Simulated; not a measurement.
# Where the states of MgF2 lie

```
CELL_PARAMETERS angstrom
3.11236 0.00000 0.00000
-1.55618 2.69538 0.00000
0.00000 0.00000 5.15123
ATOMIC_POSITIONS crystal
Mg 0.00000 0.00000 0.00000
F 0.33333 0.66667 0.18271
F 0.66667 0.33333 0.81729
```

Conventional cell: a = 3.112 Å, b = 3.112 Å, c = 5.151 Å, α = 90.00°, β = 90.00°, γ = 120.00°. Around Mg (atom 1) lie 6 F at 2.03 Å. F (atom 2) is surrounded by 3 Mg at 2.03 Å.

The structure comes from a relaxation in the same program, started in the CdI2 type, and has space group P-3m1. Whether it is a known phase or the ground state wasn't checked.

Level of theory: DFT, PBE, all-electron LAPW, scalar-relativistic.

Sampling and basis: a Γ-centred 13×13×7 k mesh, Fermi–Dirac smearing of 0.05 eV, basis error target 1 meV/atom, no spin polarisation.

States per eV and cell, averaged over 0.4 eV, from -3.0 to 0.0 eV, with energies (bin centres) from the valence-band top; empty bins are left out. The partial columns, the largest 2 alone, are projections on Löwdin-orthogonalised atomic shells (those that the program's projection atoms carry: the occupied ones and, for some elements, an empty d or f shell; other empty shells have no column), summed over atoms of an element. Weights on diffuse s and p shells depend on that basis and aren't pure angular character.

```json
{"E (eV)": "-2.9", "total": "0.74", "F 2p": "0.65", "Mg 3s": "0.08"}
{"E (eV)": "-2.5", "total": "2.63", "F 2p": "2.33", "Mg 3s": "0.24"}
{"E (eV)": "-2.1", "total": "5.80", "F 2p": "5.53", "Mg 3s": "0.11"}
{"E (eV)": "-1.7", "total": "2.50", "F 2p": "2.44", "Mg 3s": "0.01"}
{"E (eV)": "-1.3", "total": "3.21", "F 2p": "3.16", "Mg 3s": "0.00"}
{"E (eV)": "-0.9", "total": "4.13", "F 2p": "4.07", "Mg 3s": "0.02"}
{"E (eV)": "-0.5", "total": "6.02", "F 2p": "5.97", "Mg 3s": "0.01"}
{"E (eV)": "-0.1", "total": "4.97", "F 2p": "4.94", "Mg 3s": "0.00"}
```

(1) Which of the resolved shells contributes most in the top eV of the valence band?

## Answers

(1) F 2p, with 99 % of all states there; Mg 3s follows with 0 %.

Timing: the run behind this (3 atoms in its input) needed 31 s of wall time on one thread (processor not recorded). The program was a development build.
